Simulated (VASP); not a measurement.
# BN: G0W0 on PBE, by volume over the given one and cell

BN, R3m (no. 160), 2 atoms in the cell. PBE, GW; PAW potentials N_GW, B_GW (PBE set).

| Volume over the given one | Cell | Quasiparticle gap on the mesh (eV) | Gap of the starting point on the mesh (eV) | Quasiparticle gap at the zone centre (eV) | Starting gap at the zone centre (eV) | Correction of the gap between the band edges on the mesh (eV) | Time (s) |
|---|---|---|---|---|---|---|---|
| 0.94 | scale = 0.94 | 6.68 | 4.94 | 8.05 | 6.49 | 1.74 | 12 |
| 0.97 | scale = 0.97 | ? | ? | ? | ? | ? | 13 |
| 1 | as given | 6.56 | 4.84 | 8.01 | 6.46 | 1.72 | 14 |
| 1.03 | scale = 1.03 | 6.50 | 4.79 | 7.99 | 6.43 | 1.71 | 14 |

What would be expected in the open row?

Answer: Quasiparticle gap on the mesh (eV): 6.62, Gap of the starting point on the mesh (eV): 4.89, Quasiparticle gap at the zone centre (eV): 8.03, Starting gap at the zone centre (eV): 6.48, Correction of the gap between the band edges on the mesh (eV): 1.73.

Limits: the gaps are those between levels on the mesh, so a band edge that lies off it isn't seen.

## Input of the first row

INCAR.step1:
```
SYSTEM = BN
PREC = Accurate
ENCUT = 500
ISMEAR = 0
SIGMA = 0.05
LASPH = .TRUE.
LREAL = .FALSE.
GGA = PE
ALGO = Normal
EDIFF = 1E-8
NELM = 150
LWAVE = .TRUE.
LCHARG = .FALSE.
KPAR = 4
```

INCAR.step2, as INCAR.step1 but for:
```
- ALGO = Normal
- NELM = 150
+ ALGO = Exact
+ NELM = 1
+ ISTART = 1
+ NBANDS = 112
+ LOPTICS = .TRUE.
```

INCAR.step3:
```
SYSTEM = BN
PREC = Accurate
ENCUT = 500
ISMEAR = 0
SIGMA = 0.05
LASPH = .TRUE.
LREAL = .FALSE.
GGA = PE
ALGO = EVGW0
NBANDS = 112
NBANDSGW = 8
ENCUTGW = 200
NOMEGA = 48
PRECFOCK = Fast
ISTART = 1
LWAVE = .FALSE.
LCHARG = .FALSE.
NELMGW = 1
KPAR = 4
```

KPOINTS:
```
k-points
0
Gamma
  4 4 4
```

POSCAR:
```
BN
1.0
    1.2255815191      0.7075898200      3.3040796871
   -1.2255815191      0.7075898200      3.3040796871
    0.0000000000     -1.4151796399      3.3040796871
N B
1 1
Direct
    0.6672382000      0.6672382000      0.6672382000
    0.0003288000      0.0003288000      0.0003288000
```

Commands (each step's output is kept before the next begins):
```
cat potpaw_PBE.64/N_GW/POTCAR potpaw_PBE.64/B_GW/POTCAR > POTCAR
cp INCAR.step1 INCAR
mpirun -np 4 vasp_std > vasp.out
cp INCAR.step2 INCAR
mpirun -np 4 vasp_std > vasp.out
cp INCAR.step3 INCAR
mpirun -np 4 vasp_std > vasp.out
```

VASP 6.6.1 took 12 s on 4 cores (Intel Xeon 6975P-C (Granite Rapids)), a shared host.
